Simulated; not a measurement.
Tubes are rolled from the relaxed SiC monolayer (P-6m2, bond 1.78 Å, gap on the mesh 2.53 eV), with Si inside where it is buckled; atoms and period are relaxed, and energies count from the flat sheet.

These are results of DFT PBEsol, scalar-relativistic, plane waves, PAW, not measurements.

Cutoff 420 eV, Gaussian smearing of 0.05 eV, energies at zero smearing, symmetry of each start kept, no spin polarisation.

Question: Order these by excess energy, lowest first.
A. (6,0)
B. (4,4)

Answer: B (117.3 meV/atom), A (169.2 meV/atom).

```csv
start,atoms,k mesh,excess energy (meV/atom),period (Å),mean diameter (Å),gap on the mesh (eV),highest filled level or Fermi level under vacuum (eV)
"(4,4)",16,1×1×15,117.3,3.088,6.85,1.97,5.26
"(6,0)",24,1×1×9,169.2,5.302,6.01,0.71,5.23
```

An odd mesh misses points on the zone edge, so a gap read on it can be too wide.

Cost: 2 runs of about 6.5 core-minutes in all, on Intel Xeon Platinum 8488C (Sapphire Rapids) (shared hosts).